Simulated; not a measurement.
input.yaml

```yaml
crystal:
  lattice:
    - [3.6049321523, 0.0, 0.0]
    - [-1.8024660762, 3.1219628228, 0.0]
    - [0.0, 0.0, 12.1252674587]
  atoms:
    - { symbol: Pr, position: [1.0, 0.0, 0.0], spin: 2.391 }
    - { symbol: Pr, position: [1.0, 0.0, 0.5], spin: 2.391 }
    - { symbol: Pr, position: [0.3333333333, 0.6666666667, 0.75], spin: -2.415 }
    - { symbol: Pr, position: [0.6666666667, 0.3333333333, 0.25], spin: -2.415 }
hamiltonian:
  xc: rpbe
  pseudopotentials:
    kind: paw
    paw:
      Pr: "pseudopotentials/Pr.paw"
basis:
  ecutwfc: 420
  fft_grid_basis: typed
kpoints:
  mp_grid: { grid: [13, 13, 4], shift: [0, 0, 0] }
magnetization:
  spin_polarized: true
scf:
  occupations: { method: fermi_dirac, width: 0.05 }
output:
  stress: true
```

Output

```
band count auto-derived: 59 (N_el = 52.0; filled up to band 26; 37 by the electrons, moments and atoms)
Engine: dft, x86_64-unknown-linux-gnu
Pseudopotentials: kind: paw
Pseudopotential: Pr, paw, valence charge 13, recommended cutoff 420 eV (normal) 
Functional definition: RPBE
  parameter kappa = 0.804
  parameter beta = 0.06672455060314922
  exchange = rpbe_x(kappa = kappa, mu = beta*pi^2/3)
  correlation = pbe_c(beta = beta)
Crystal: 4 atoms, lattice volume = 136.463 Å³
Basis set: ecut = 420 eV, 2633 PW (Γ)
Bands: 59, of which v1, the nominal top of the filled ones, is band 26 counted from 1 (25 counted from 0)
Symmetry: 24 space group operations
Space group: P63/mmc (ITA 194), of the structure as read, at distance tolerance 5.1e-5 Å
Magnetic group: BNS 194.263 (UNI 1493), of the structure as read, at distance tolerance 5.1e-5 Å
k-points: 63 of 676
Non-local potential: Pr, projectors of the file, l = 0: 3, l = 1: 2, l = 2: 2, l = 3: 3
PAW form: soft (Blöchl's): semilocal exchange-correlation on the pseudo side does not see the compensation charge
PAW frozen core: Pr, regenerated for the run's functional, and the local potential with it (the file was generated under x = pbe(κ = 0.804, μ = 0.2195149727645171), c = pbe(β = 0.06672455060314922))
PAW one-centre angular grid: Pr, 590 points (default); XC on 64 Gauss nodes
Initial density: superposition of atomic densities (chi_scale 0.1, normalization cell)
Starting moments: Σ|m| = 9.612 μB on 4 of 4 sites
Initial wavefunctions: pseudopotential atomic-orbital guess
Functional: x = rpbe, c = pbe(β = 0.06672455060314922)
iter 1 solved again at ethr=9.05e-4 eV; its pass at ethr=3.10e-3 eV (dr2=4.71e-1 eV) is discarded
SCF iter   1: F=—  HF=-27775.481965 eV  |F-HF|=—  |Δ(HF+E_count)|=         —  Δρ=3.15e-2 (↑3.15e-2 ↓3.13e-2)  dr2=4.76e-1  dr2_m=1.12e0  M=-0.113 μB ∫|m|=8.892 μB  β_m=0.30  ethr=9.05e-4  ⟨swp⟩=2.0  Hψ=34415  notcnv=0
Mixer restart at iter 1: flushing history
spin=Collinear: Kerker preconditioning applied to the charge; magnetization (m = ρ↑ − ρ↓) channel mixes plain (no charge-response kernel on spin).
SCF iter   2: F=—  HF=-27776.085324 eV  |F-HF|=—  |Δ(HF+E_count)|=         —  Δρ=2.33e-2 (↑2.33e-2 ↓2.33e-2)  dr2=1.39e-1  dr2_m=6.42e-1  M=-0.112 μB ∫|m|=9.080 μB  β_m=0.30  ethr=9.05e-4  ⟨swp⟩=2.0  Hψ=14868  notcnv=0
...
Free energy (F): -27777.738748 eV
Harris-Foulkes:  -27777.738748 eV  (|F-HF|=5.28e-10)
Internal energy: -27777.552440 eV  (E = F + TS)
E sigma→0 (E₀):  -27777.645594 eV
Entropy (-TS):   -0.186309 eV (-46.577 meV/atom)
Fermi energy:    12.237678 eV
--- Per-component energies (eV) ---
  E_band       = -79.849222
  E_kinetic    = 1360.577289
  E_local      = -2401.787611  (includes V_loc(G=0)·N_el)
  E_nonlocal   = 271.684146
  E_hartree    = 838.317186
  E_xc         = -887.825086
  E_vxc        = -970.934715  (∫ρ·V_xc dr)
  E_paw        = -22624.427074  (= ΣΔE_a)
  E_vpaw       = -16.022803  (= ΣTr[D̂ρ^β])
  E_aug_tail   = -0.000001  (compensation charges beyond the density's cutoff)
  E_ewald      = -4333.739833
  E_core_change = -0.351456  (= ΣΔE_core)
  E_smearing   = -0.186309  (= −TS)
  E_closure    = 0.000000  (closes the sum)
  Σ components = -27777.738748   (vs F -27777.738748, Δ=0.00e0)
--- Stress (GPa, compression-positive) ---
        1.189528       0.032587       0.000000
        0.032587       1.151900       0.000000
        0.000000       0.000000       0.726781
  P = ⅓ Tr σ = 1.0227 GPa (10.227 kbar)
--- Band table (eV; the first three rows and the last of 294) ---
  k-point 0 ↑: bands = ["-23.7375", "-23.7325", "-22.6700", "-22.6631", "-6.1231", "-5.8118", "-5.2167", "-5.2112", "-5.2060", "-5.2006", "-4.9981", "-4.6120", "-4.3346", "-4.3293", "-4.3285", "-4.3222", "8.7563", "9.8914", "10.4481", "10.6004", "11.7667", "11.8310", "11.9307", "11.9945", "12.1302", "12.1339", "12.7144", "12.7146", "12.9161", "12.9324", "12.9392", "12.9429", "12.9729", "13.1561", "13.1596", "13.5138", "13.5663", "13.6487", "13.6498", "13.6591", "13.8048", "13.8140", "13.8865", "13.9094", "13.9248", "13.9369", "13.9875", "13.9987", "14.0210", "14.0548", "14.1170", "14.1372", "14.3610", "14.4141", "14.4735", "14.6729", "14.6814", "14.7752", "14.8311"]
  k-point 1 ↑: bands = ["-23.7368", "-23.7333", "-22.6690", "-22.6641", "-6.0878", "-5.8731", "-5.2159", "-5.2120", "-5.2053", "-5.2014", "-4.9260", "-4.6583", "-4.3338", "-4.3295", "-4.3282", "-4.3233", "8.8714", "9.6184", "10.5543", "10.6098", "11.7878", "11.8279", "11.9382", "11.9857", "12.1307", "12.1333", "12.7143", "12.7149", "12.9384", "12.9394", "12.9412", "12.9673", "13.0638", "13.1566", "13.1591", "13.4864", "13.5806", "13.6496", "13.6697", "13.7260", "13.7618", "13.7789", "13.7931", "13.9016", "13.9216", "13.9287", "13.9608", "14.0619", "14.0724", "14.1067", "14.1482", "14.1878", "14.3699", "14.4217", "14.4872", "14.6216", "14.6419", "14.6964", "14.7587"]
  k-point 2 ↑: bands = ["-23.7350", "-23.7350", "-22.6666", "-22.6666", "-5.9920", "-5.9920", "-5.2140", "-5.2140", "-5.2033", "-5.2033", "-4.7806", "-4.7806", "-4.3317", "-4.3317", "-4.3258", "-4.3258", "9.1897", "9.1897", "10.6159", "10.6159", "11.8156", "11.8156", "11.9620", "11.9620", "12.1320", "12.1320", "12.7151", "12.7151", "12.9400", "12.9400", "12.9534", "12.9534", "13.1577", "13.1577", "13.3399", "13.3399", "13.6154", "13.6154", "13.7039", "13.7039", "13.7336", "13.7336", "13.9016", "13.9016", "13.9331", "13.9331", "13.9478", "13.9478", "14.1562", "14.1562", "14.2174", "14.2174", "14.4072", "14.4072", "14.5494", "14.5494", "14.6015", "14.6015", "14.6433"]
  k-point 146 ↓: bands = ["-23.6027", "-23.6027", "-22.5372", "-22.5372", "-6.3262", "-6.3262", "-5.7989", "-5.7989", "-5.5184", "-5.5184", "-5.2862", "-5.2862", "-4.7310", "-4.7310", "-4.6434", "-4.6434", "10.7371", "10.7371", "10.9403", "10.9403", "11.4699", "11.4699", "11.9309", "11.9309", "12.2009", "12.2009", "12.2386", "12.2386", "12.6594", "12.6594", "12.7508", "12.7508", "12.9507", "12.9507", "12.9949", "12.9949", "13.2310", "13.2310", "13.5578", "13.5578", "13.6592", "13.6592", "13.7258", "13.7258", "13.7626", "13.7626", "14.2028", "14.2028", "14.3672", "14.3672", "14.4330", "14.4330", "14.4680", "14.4680", "14.9335", "14.9335", "15.3551", "15.3551", "17.4403"]
Error: SIGTERM received: cancelled ahead of the end of the searches for a lower state and the checks behind the self-consistent cycle: the result that stood is reported, with what was made of it, and may lie above the state on which the run would have ended. A resume of goes on from the state saved last, or from a result that was left at `state.next`, and makes the searches and checks that nothing else bars: give the resume the same folder of runs
Name the folder of runs with --runs-dir
```

The calculation hadn't finished when its time ran out.

With an open f shell the SCF can settle in more than one state.

Run time: the RPBE equation of state behind this (4 atoms in its input) was stopped at its time limit after 16 min of wall time on 4 threads (processor not recorded). The program was a development build.
